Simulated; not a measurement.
# zincblende-structured LuSe

Level of theory: DFT, r²SCAN, scalar-relativistic, no spin polarisation; plane waves to 500 eV with PAW datasets, Γ-centred 10×10×10 mesh, 0.05 eV Gaussian smearing; PAW files: the program's generated set soft_2.

Space group F-43m (No. 216). a = 6.210 Å, b = 6.210 Å, c = 6.210 Å, α = 90.00°, β = 90.00°, γ = 90.00°
| atom | site | symmetry | x | y | z |
| --- | --- | --- | --- | --- | --- |
| Lu | 4a | -43m | 0.0000 | 0.0000 | 0.0000 |
| Se | 4d | -43m | 0.2500 | 0.2500 | 0.7500 |

This is a trial structure; measured cells of the compound in the Crystallography Open Database are in space group Fm-3m (rock salt).

The run used a cell of 2 atoms; the mesh refers to it.

```
Volume                               : 29.94 Å³/atom
Band gap                             : zero (metallic)
Density of states at the Fermi level : 0.49 states/(eV·atom)
Bulk modulus (Birch–Murnaghan)       : 62 GPa
```

(1) What does r²SCAN give for the f electrons (orthogonalised atomic orbitals)?

(2) Fill in the Bader charges (r²SCAN).

(3) Estimate the formation energy from the elements (0 K, uncorrected) at this level of theory (r²SCAN).

Answers:

(1) Lu 13.99.

(2) Lu 1.60; Se -1.60 e.

(3) -1.41 eV/atom.

The calculation's cell holds 41 valence electrons, an odd number. Without magnetic order each band takes two, so one stays part-filled and the crystal must be a metal. (Only strong correlation, outside this picture, could make a Mott insulator of it.) A formal count (Lu³⁺, Se²⁻) leaves 1 electron a formula unit beyond the anions' closed shells. It goes into the bands above the anion p states, which fits the metal found.

Spin–orbit coupling, which matters for such heavy elements, is left out. Spin polarisation wasn't tried.

Time and hardware: 6 of the runs behind this (r2SCAN single point; inputs of 2 atoms) took 8.6 to 42 s of wall time each (median 9.5 s), on 2 threads of Arm Neoverse V2. Launch command: `dft run input.yaml --threads 2 --pin off --max-ram 2662MiB --backend cpu --events-out ev --progress --plain --runs-dir out`. The hosts were shared with other jobs. The program was a development build.
